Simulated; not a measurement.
MoS2 (CdCl2 type): a single-point calculation (r2SCAN+rVV10). Cell and atoms come from a relaxation with r2SCAN+rVV10.

```yaml
crystal:
  lattice:
    - [1.5967617076, 0.9218908017, 6.0757730683]
    - [-1.5967617076, 0.9218908017, 6.0757730683]
    - [0.0, -1.8437816035, 6.0757730683]
  atoms:
    - { symbol: Mo, position: [0.0, 0.0, 0.0] }
    - { symbol: S, position: [0.2474351583, 0.2474351583, 0.2474351583] }
    - { symbol: S, position: [0.7525648417, 0.7525648417, 0.7525648417] }
kpoints:
  mp_grid: { grid: [10, 10, 10] }
  band_path:
    path:
      - [0.0, 0.0, 0.0]
      - [0.5, 0.5, 0.5]
      - [0.8179848801, 0.1820151199, 0.5]
      - [0.5, -0.1820151199, 0.1820151199]
      - [0.5, 0.0, 0.0]
      - [0.34100756, -0.34100756, 0.0]
      - [0.65899244, 0.0, 0.34100756]
      - [0.5, 0.0, 0.5]
    npoints: 1
hamiltonian:
  xc: r2scan
  dispersion: rvv10
scf:
  occupations: { method: fermi_dirac, width: 0.03 }
  n_extra_bands: 4
output:
  forces: true
  stress: true
  eigenvalues: true
  write_density: true
  write_potential: true
  elf: true
  volumetric_format: npy
```

Some lines of the output have been replaced by numbered gaps.
```
scf.n_extra_bands = 4 over 13 filled bands (N_el = 26.0): the run solves 17 bands
Functional definition: r2SCAN+rVV10
  parameter k0 = 0.174
  parameter k1 = 0.065
  parameter a1 = 4.9479
  exchange = r2scan_x(k0 = k0, k1 = k1, a1 = a1)
  correlation = r2scan_c + rvv10(11.95, 0.0093)
Crystal: 3 atoms, lattice volume = 53.663 Å³
Basis set: ecut = 500 eV, 1367 PW (Γ), FFT grids on a1−a2, a2, −a2+a3
Symmetry: 12 space group operations
Space group: R-3m (ITA 166)
k-points: 116 of 1000
rVV10 density: all electrons in the spheres
SCF 1 converged in 8 iterations: F = -6778.738036 eV  dr2 = 6.17e-9
NSCF: frozen V_eff on 8 k-points
SCF converged after 8 iterations
Free energy (F): -6778.738036 eV
Internal energy: -6778.735811 eV  (E = F + TS)
E sigma→0 (E₀):  -6778.736924 eV
Entropy (-TS):   -0.002225 eV (-0.742 meV/atom)
[1]
--- Forces (eV/Å), atoms counted from 1 ---
[2]
--- Stress (GPa, compression-positive) ---
       -0.103481       0.000000       0.000000
        0.000000      -0.103481       0.000000
        0.000000       0.000000       0.178950
  P = ⅓ Tr σ = -0.0093 GPa (-0.093 kbar)
--- Band table (eV; the first three rows and the last of 116) ---
[3]
```

The rows of the band table are 0: (0, 0, 0) = Γ, 1: (0, 0, 0.100), 2: (0, 0, 0.200), 115: (-1/2, -1/2, -1/2) = T.

Question: Give the withheld lines. They hold the Fermi energy and the band table, the forces.

Answer:
```
[1]
Fermi energy:    11.021751 eV
[2]
  atom   1  Mo      0.00000      0.00000      0.00000
  atom   2  S       0.00000      0.00000      0.01128
  atom   3  S       0.00000      0.00000    -0.01128
[3]
  k-point 0: bands = […, 6.8125, 6.8125, 9.2348, 9.6915, 9.9990, 9.9990, 10.7002, 10.7002, 14.3117, 14.3117]
  k-point 1: bands = […, 6.4478, 6.8945, 9.0306, 9.3362, 9.4535, 9.8239, 10.9684, 11.2420, 13.9197, 14.2112]
  k-point 2: bands = […, 5.9113, 7.0087, 7.4190, 8.9601, 9.1611, 9.6145, 11.3471, 11.7510, 13.8125, 14.1071]
  k-point 115: bands = […, 6.8162, 6.8382, 6.8382, 10.0134, 10.0134, 10.5597, 10.5597, 10.9195, 14.4626, 14.4626]
```
The trailing digits, and the zero of the energies, depend on the potentials and thresholds.

Command: `dft run input.yaml --threads 2 --pin off --max-ram 2211MiB --backend cpu --events-out ev --progress --plain --runs-dir out`. Wall time 14 s on 2 threads of Arm Neoverse V1, on a shared host, load about 0.5 per core; peak host memory 0.59 GiB.

These are computed values for a spin-unpolarised cell that may be hypothetical; none is a measurement.

Spin-orbit coupling is left out.

Where bands overlap the cell is a metal at that level, and these k meshes limit energies, forces and stress.
